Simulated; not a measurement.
Cu Kα1 powder pattern (kinematic, no thermal factors).
2θ (°) (relative intensity): 14.16 (29), 16.68 (10), 20.76 (5), 21.95 (97), 25.22 (75), 26.75 (4), 28.54 (81), 30.39 (100), 33.24 (4), 33.73 (1), 35.56 (2), 36.75 (27), 39.52 (2), 39.94 (65), 42.25 (28), 42.58 (7), 43.40 (2), 44.75 (1), 44.78 (3), 45.73 (1), 46.81 (13), 48.11 (23), 48.58 (12), 49.82 (67), 51.72 (22), 51.78 (30), 53.78 (11), 54.79 (2), 56.07 (8), 56.20 (1), 57.22 (15), 58.27 (11), 59.08 (10), 60.45 (2), 62.18 (1), 64.23 (2), 64.87 (9), 67.35 (5), 69.65 (5), 69.94 (9), 70.67 (10), 70.93 (6), 72.64 (7), 73.57 (5), 73.71 (20), 75.28 (10), 75.69 (9), 76.62 (6), 77.48 (1), 78.16 (8), 78.56 (3), 79.90 (3), 81.84 (3), 82.34 (6), 82.79 (15), 84.27 (5), 84.95 (6), 85.87 (2), 86.16 (7), 89.64 (3)

The pattern is computed from a structure relaxed with DFT PBE, scalar-relativistic, plane waves, PAW. No spin polarisation. Its elements are Cs, Ga.

Question: Give the structure.

Answer: CsGa$_{3}$.
Space group Pmmm (No. 47). a = 4.274 Å, b = 5.311 Å, c = 6.250 Å, α = 90.00°, β = 90.00°, γ = 90.00°
| atom | site | symmetry | x | y | z |
| --- | --- | --- | --- | --- | --- |
| Cs | 1a | mmm | 0.0000 | 0.0000 | 0.0000 |
| Ga | 2p | m2m | 0.5000 | 0.7589 | 0.5000 |
| Ga | 1g | mmm | 0.0000 | 0.5000 | 0.5000 |

A pattern alone doesn't exclude other cells with like lines; this is the one computed.

The cell was found from a structure generator's guess, not taken from experiment.

Wall-clock times with 4 atoms in the input, where recorded: PBE single point, 1.7 min; PBE cell relaxation, 11 min. They ran on one thread of Intel Xeon 6975P-C (Granite Rapids). Launch command: `dft run input.yaml --threads 1 --pin off --max-ram 2560MiB --backend cpu --events-out ev --progress --plain --runs-dir out`. The times give a sense of scale, and aren't a controlled comparison. The hosts were shared, and the program was a development build.
